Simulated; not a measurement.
Levels of theory for Ga2PN (ordering on wurtzite)

All numbers come from a PAW code. No magnetic order. The prototype was imposed, so other structures may be more stable.

The cell is Ga2PN as one 8-atom ordering (Pmc2_1) on the wurtzite lattice; cell and atoms were relaxed with r2SCAN. The symmetry is Pmc2_1 (No. 26, orthorhombic); conventional cell a = 3.513 Å, b = 6.087 Å, c = 5.757 Å, 15.39 Å³ an atom. N is surrounded by 4 Ga at 1.97–2.04 Å; P is surrounded by 4 Ga at 2.30–2.35 Å; Ga is surrounded by 2 N at 1.97–1.98 Å and 2 P at 2.30 Å; Ga is surrounded by 2 N at 2.04 Å and 2 P at 2.34–2.35 Å.

```cif
data_structure
_symmetry_space_group_name_H-M 'Pmc2_1'
_symmetry_Int_Tables_number 26
_cell_length_a 3.5130
_cell_length_b 6.0870
_cell_length_c 5.7573
_cell_angle_alpha 90.000
_cell_angle_beta 90.000
_cell_angle_gamma 90.000
_cell_volume 123.11
loop_
_atom_site_label
_atom_site_type_symbol
_atom_site_symmetry_multiplicity
_atom_site_Wyckoff_symbol
_atom_site_fract_x
_atom_site_fract_y
_atom_site_fract_z
_atom_site_occupancy
N1 N 2 a 0.00000 0.65199 0.00001 1
P1 P 2 b 0.50000 0.17092 0.00119 1
Ga1 Ga 2 a 0.00000 0.63669 0.34346 1
Ga2 Ga 2 b 0.50000 0.20412 0.40534 1
```

Gaps on the r2SCAN cell, each the least over its mesh and the special points:
```csv
level,k mesh,gap (eV),kind,edges,least direct gap (eV)
PBE,8×4×4,0.23,indirect,Y–Γ (0.60) → Γ,0.27
PBE+SOC,8×4×4,0.23,indirect,Y–Γ (0.57) → Γ,0.27
r2SCAN,8×4×4,0.55,indirect,Y–Γ (0.57) → Γ,0.59
HSE06,4×4×4,1.07,indirect,Y–Γ (0.57) → Γ,1.11
PBE0,4×4×4,1.74,indirect,Y–Γ (0.57) → Γ,1.78
```
PBE, PBE+SOC: smearing of 0.02 eV; the others have fixed occupations.
Wave cutoffs: 420 eV, 500 eV (r2SCAN).
Points off the special ones are mesh points or PBE's searched band edges, reused at the other levels.

With HSE06 the valence top lies at Y–Γ (0.57 of the way from Y) and the conduction bottom at Γ, 1.07 eV higher; the smallest vertical gap, at Γ, is 1.11 eV. Spin-orbit coupling changes the PBE gap by 0.00 eV, to 0.23 eV.

r2SCAN covers 39 % of the step from PBE to HSE06, while HSE06 needs about 8 times r2SCAN's cost (on a coarser mesh). Spin-orbit coupling moves the least or the direct gap by up to 0.01 eV, so it can be left out where a tenth of an eV counts. Direct and least gap lie within 0.04 eV at some levels, so the kind of gap isn't settled.

Only the levels marked +SOC include spin-orbit coupling.

The meshes of the hybrids are coarse, so their gaps aren't converged to the digits shown.

Run times: 7 timed runs behind this (inputs of 8 atoms) needed 17 s to 3.5 min of wall time each (median 66 s), on 4 threads of Arm Neoverse V1. For example: PBE band structure, 17 s; r2SCAN single point, 23 s; r2SCAN relaxation, 61 s; PBE relaxation, 66 s; HSE06 single point, 3.4 min; PBE0 single point, 3.5 min. Launch command: `dft run input.yaml --threads 4 --pin off --max-ram 6451MiB --backend cpu --events-out ev --progress --plain --runs-dir out`. Each time covers all that its run computed. The hosts were shared, and the program was a development build.
